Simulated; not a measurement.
Crystal: NbW.

```xyz
2
Lattice="2.8007 0.0000 0.0000 -1.4003 2.4254 0.0000 0.0000 0.0000 3.9933" Properties=species:S:1:pos:R:3 pbc="T T T"
Nb    0.0000    1.6170    0.0000
W     1.4003    0.8085    1.9966
```

The cell was built by a generator and needn't be a form met in nature.

Base run:

- Program: an electronic-structure code
- Functional: PBE
- Potentials or basis: all-electron LAPW, non-relativistic
- Cutoff: 299 eV (chosen from the basis error)
- Basis error allowed: 0.001 eV/atom
- k mesh: 11 × 11 × 7
- Occupations: fermi-dirac, width 0.05 eV
- Spin: no spin polarisation

Its results: band gap on the k mesh none (metal or under the smearing width); pressure 91.5 GPa.

**Question.** The run is repeated on the same cell with these changes: potentials or basis from all-electron LAPW, non-relativistic to all-electron LAPW, inner shells corrected to Dirac's equation. What comes out?

**Answer.** Band gap on the k mesh none (metal or under the smearing width); pressure 86.6 GPa.

Caveats: the pressure on the cell as given is tens of GPa; relativity is left out, which matters for the heavier elements (some runs).

Of two timed runs behind this (PBE single point; inputs of 2 atoms), the shorter took 83 s of wall time and the longer 93 s, on one thread of Intel Xeon at 2.5 GHz (Skylake/Cascade Lake). The hosts were shared, and the program was a development build.
